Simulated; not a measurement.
NiF2:

```
CELL_PARAMETERS angstrom
2.87967 0.00000 0.00000
-1.43983 2.49387 0.00000
0.00000 0.00000 4.64550
ATOMIC_POSITIONS crystal
Ni 0.00000 0.00000 0.00000
F 0.33333 0.66667 0.25200
F 0.66667 0.33333 0.74800
```

The cell comes from a database or a generator and needn't be the stable form of this composition.

Program: an electronic-structure code. Alike in all runs: task single point; potentials or basis built-in PAW; cell as given; k mesh 7 × 7 × 4; cutoff (eV) 420; smearing gaussian 0.05 eV.

Task: Order these runs on this cell by their pressure, lowest first.
A. level LDA+U; spin collinear, random start; U Ni d U = 7 eV
B. level PBEsol+U; spin collinear, ferromagnetic start; U Ni d U = 5 eV; fixed moment (μB) 4
C. level PBEsol+U; spin collinear, random start; U Ni d U = 4 eV

Result: A (-5.6 GPa), C (-0.3 GPa), B (28.7 GPa).

Caveats: the magnetic or orbital state may not be the lowest; a cell with one magnetic atom can't hold antiferromagnetic order, which such compounds often take; the PAW data sets come from PBE, with cores solved anew for the run's functional, which leaves a small shift of forces and pressure; the pressure on the cell as given is tens of GPa (some runs); the total moment is fixed, so each spin has its own Fermi level (some runs).

Wall-clock times with 3 atoms in the input: LDA+U single point, 3.2 s; PBEsol+U single point (2 runs), 2 to 6.4 s each. They ran on 2 threads of Intel Xeon Platinum 8488C (Sapphire Rapids). This isn't a like-for-like benchmark. The hosts were shared with other jobs. The program was a development build.
